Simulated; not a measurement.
Electric field gradients in SiO2

The cell is a measured structure from the Crystallography Open Database (COD), its atoms then relaxed with PBE in this cell.

```cif
data_SiO2
_symmetry_space_group_name_H-M 'P3_221'
_symmetry_Int_Tables_number 154
_cell_length_a 4.9164
_cell_length_b 4.9164
_cell_length_c 5.4084
_cell_angle_alpha 90.000
_cell_angle_beta 90.000
_cell_angle_gamma 120.000
loop_
_atom_site_label
_atom_site_type_symbol
_atom_site_symmetry_multiplicity
_atom_site_Wyckoff_symbol
_atom_site_fract_x
_atom_site_fract_y
_atom_site_fract_z
Si Si 3 a 0.4659 0.0000 0.6667
O O 6 c 0.4102 0.2742 0.7794
```

One atom of each set is listed.

Level of theory: DFT, r2SCAN, plane waves and PAW, scalar-relativistic, 500 eV cutoff, Γ-centred 7×7×6 k-points, Fermi–Dirac smearing 0.02 eV.

C_Q = eQV_zz/h, which is 24.18 MHz for Q = 1 b and V_zz = 10²¹ V/m²; η = (V_xx − V_yy)/V_zz.

¹⁷O: I = 5/2, Q = -25.58 mb. Nuclear quadrupole moments: year-2017 set (Pyykkö).

| site | atoms | first shell | V_xx, V_yy, V_zz (10²¹ V/m²) | η | C_Q (MHz) |
| --- | --- | --- | --- | --- | --- |
| Si | 3 | 4 O at 1.62–1.63 Å | -0.13, -0.51, 0.64 | 0.60 | – |
| O | 6 | 2 Si at 1.62–1.63 Å, angle 141° | -3.46, -5.76, 9.22 | 0.25 | -5.70 |

At O V_zz runs parallel to the line that joins its two neighbours (within 1°).

Si has no stable isotope with a ground-state quadrupole moment in the table, so no C_Q is given.

The largest force is 0.3 eV/Å, so the atoms aren't at the calculated equilibrium and relaxing them would move these values.

Cost: the run behind this (9 atoms in its input) took 12 s (wall time) on 4 threads of Intel Xeon Platinum 8259CL (Skylake/Cascade Lake), with a peak memory of 0.7 GiB. Launch command: `dft run input.yaml --threads 4 --pin off --max-ram 8192MiB --backend cpu --events-out ev --progress --plain --runs-dir out`. The host was shared with other jobs. The program was a development build.
